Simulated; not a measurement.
A crystal relaxed with r2SCAN in a plane-wave code has space group I-42d (No. 122) and a = 5.691 Å, c = 11.284 Å.

```json
{"atom": "Xx", "site": "4a", "x": "0.0000", "y": "0.0000", "z": "0.0000"}
{"atom": "P", "site": "8d", "x": "0.2229", "y": "0.2500", "z": "0.1250"}
{"atom": "In", "site": "4b", "x": "0.5000", "y": "0.5000", "z": "0.0000"}
```

r2SCAN gives a direct gap of 1.59 eV at Γ. The HSE06 gap is direct at Γ: 1.97 eV. With PBE the gap is 1.11 eV and direct, at Γ. Meshes: r2SCAN 6×6×6, HSE06 4×4×4, PBE 6×6×6.

**Question.** Which element is Xx?
A. Ga
B. Tl
C. Al
D. B

**Answer.** A. Xx is Ga: InGaP₂, ordered on the zincblende lattice (I-42d) with 8 atoms a cell. Around Ga lie 4 P at 2.37 Å; around P lie 2 Ga at 2.37 Å and 2 In at 2.55 Å; around In lie 4 P at 2.55 Å.

No spin polarisation and no zero-point or thermal motion; the cell was built from a prototype and may be hypothetical.

Spin-orbit coupling is left out, which matters wherever the heavy atoms make up the band edges.

Time and hardware: 6 timed runs behind this (inputs of 8 atoms) took 16 s to 3.3 min of wall time each (median 48 s), on 4 threads of Arm Neoverse V1. Of these: PBE band structure, 16 s; HSE06 single point, 3.3 min. Each time covers all that its run computed. The hosts were shared, and the program was a development build.
